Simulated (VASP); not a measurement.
Si4HO8 (a cell with a defect), 26 atoms in the cell. The cell holds a defect, 26 atoms: a = 7.400 Å, b = 7.400 Å, c = 7.400 Å, α = 90.00°, β = 90.00°, γ = 90.00°. The cell was built by a generator and needn't be a form met in nature.

- Program: VASP 6.6.1
- Task: single point
- Functional: r2SCAN
- Potentials or basis: VASP PAW PBE potentials, release 64 (Si, O, H)
- Cutoff: 450 eV
- k mesh: 2 × 2 × 2
- Occupations: gaussian, width 0.02 eV
- Spin: no spin polarisation
- Further INCAR settings: ALGO = Normal; EDIFF = 1e-07; NBANDS = 84

Potentials or basis: VASP PAW PBE potentials, release 64 (Si, O, H).

Launch:

```sh
$ cat potpaw_PBE.64/Si/POTCAR potpaw_PBE.64/O/POTCAR potpaw_PBE.64/H/POTCAR > POTCAR
$ mpirun -np 1 vasp_std > vasp.out
```

Hardware: 1 thread of Intel(R) Xeon(R) 6975P-C (Granite Rapids) (shared host).

Task: Estimate the wall time of this run.

Result: Wall time 14 min on 1 thread of Intel(R) Xeon(R) 6975P-C (Granite Rapids), on a shared host, peak memory 0.44 GiB. Counts: scf iterations 29, k points 6.
